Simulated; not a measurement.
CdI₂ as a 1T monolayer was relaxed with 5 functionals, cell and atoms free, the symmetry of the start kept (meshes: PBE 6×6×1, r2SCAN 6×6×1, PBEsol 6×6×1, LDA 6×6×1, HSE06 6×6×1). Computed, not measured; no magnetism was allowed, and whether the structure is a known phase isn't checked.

The PBE result:
```yaml
crystal:
  lattice:
    - [4.32879, 0.00000, 0.00000]
    - [-2.16440, 3.74884, 0.00000]
    - [0.00000, 0.00000, 30.57326]
  atoms:
    - { symbol: Cd, position: [0.00000, 0.00000, 0.29437] }
    - { symbol: I, position: [0.33333, 0.66667, 0.35063] }
    - { symbol: I, position: [0.66667, 0.33333, 0.23812] }
```
The sheet repeats along a and b alone.

The sheet's in-plane cell has a = 4.329 Å, b = 4.329 Å (γ = 120.0°), and its outermost atoms lie 3.44 Å apart along the normal. Around Cd lie 6 I at 3.03 Å; around I lie 3 Cd at 3.03 Å.

Q: What lattice does LDA give?

A: a = 4.156 Å; the area differs by -7.8 % from PBE's. Cd is surrounded by 6 I at 2.94 Å; I is surrounded by 3 Cd at 2.94 Å.

Q: How does the cell change with r2SCAN?

A: a = 4.290 Å; the area differs by -1.8 % from PBE's. Cd is surrounded by 6 I at 3.01 Å; I is surrounded by 3 Cd at 3.01 Å.

Q: Held at the r2SCAN cell, what mean stress do LDA and PBE find, and does its sign point to their own minimum?

A: Yes. LDA -1.89 N/m, and its relaxed area is -6.2 % from r2SCAN's; PBE +0.48 N/m, and its relaxed area is +1.8 % from r2SCAN's. Compression counts positive, so a positive stress asks for a larger cell.

Time and hardware: 7 timed runs behind this (inputs of 3 atoms) needed 8.4 s to 3 min of wall time each (median 21 s), on 2 threads of AMD EPYC 7R13 (Zen 3), plus one NVIDIA H100 GPU for 5 of the runs. Among them: LDA single point, 8.4 s on 2 threads; HSE06 relaxation, 3 min on one NVIDIA H100 GPU, with 2 threads. This isn't a like-for-like benchmark. The hosts were shared, and the program was a development build.
